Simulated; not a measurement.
All numbers below come from DFT PBE, scalar-relativistic, plane waves, PAW. All cells share a 420 eV cutoff and Γ-centred k meshes spaced at most about 0.3 Å⁻¹ (about 0.25 or finer for metals, 2π included). No spin polarisation.

Temperature and zero-point effects are left out.

Compare these two cells of Sn3O2, each relaxed at this level.

A.

```
Sn O
1.0
     3.78627    0.00000    0.00000
     0.00000    3.78627    0.00000
     0.00000    0.00000   14.80721
Sn O
6 4
Cartesian
  0.0000 1.8931 3.7554
  1.8931 0.0000 1.3700
  1.8931 0.0000 11.0519
  0.0000 1.8931 13.4372
  1.8931 0.0000 6.4345
  0.0000 1.8931 8.3727
  1.8931 1.8931 2.5465
  0.0000 0.0000 2.5465
  1.8931 1.8931 12.2607
  0.0000 0.0000 12.2607
```

B.

```
Sn O
1.0
    -1.87490    1.87490    6.78941
     1.87490   -1.87490    6.78941
     1.87490    1.87490   -6.78941
Sn O
3 2
Direct
  0.66041 0.66041 0.00000
  0.33959 0.33959 0.00000
  0.00000 0.00000 0.00000
  0.25000 0.75000 0.50000
  0.75000 0.25000 0.50000
```

Question: Which form is favoured at zero pressure, and by what margin per atom?

Answer: A is lower, by 98 meV/atom. A has space group P4/nmm (No. 129), 21.2 Å³/atom and no gap on its mesh; B has space group I4/mmm (No. 139), 19.1 Å³/atom and no gap. Counting O atoms around Sn (those within 1.25 times the shortest such distance or 1.15 times the sum of covalent radii; the shortest distance is added where it is long for a bond; a slash parts the counts of unlike sites), A has Sn 4/4 from 4.3 Å and B has Sn 4/8 from 3.9 Å. Both come from invented guesses.

Weakly bound directions are ill-defined at this level, which has no dispersion term (P4/nmm), and this can change margins and order among such cells. Cells relaxed within their symmetry can be saddle points.

Both cells are intergrowths of litharge-like SnO layers with oxygen-free tin, so the stoichiometry is better read as Sn(II) plus roughly neutral Sn than as one uniform intermediate valence. The difference lies in the stacking. In A, the extra tin is gathered into a double layer and pairs of oxide layers face each other directly, much as in SnO itself. In B, single tin sheets alternate with every oxide layer. A's preference probably reflects shorter Sn–Sn contacts within the double layer and fewer interfaces between the metal and the Sn(II) lone pairs, which offer little bonding to a neutral sheet. The absence of a gap in both fits Sn 5p states of the metallic layers crossing the Fermi level. B is the denser cell, so compression should narrow A's advantage and might reverse it. The tendency of the tin to cluster hints at segregation, but the margin between A and B doesn't show whether either would survive against separate SnO and elemental tin.
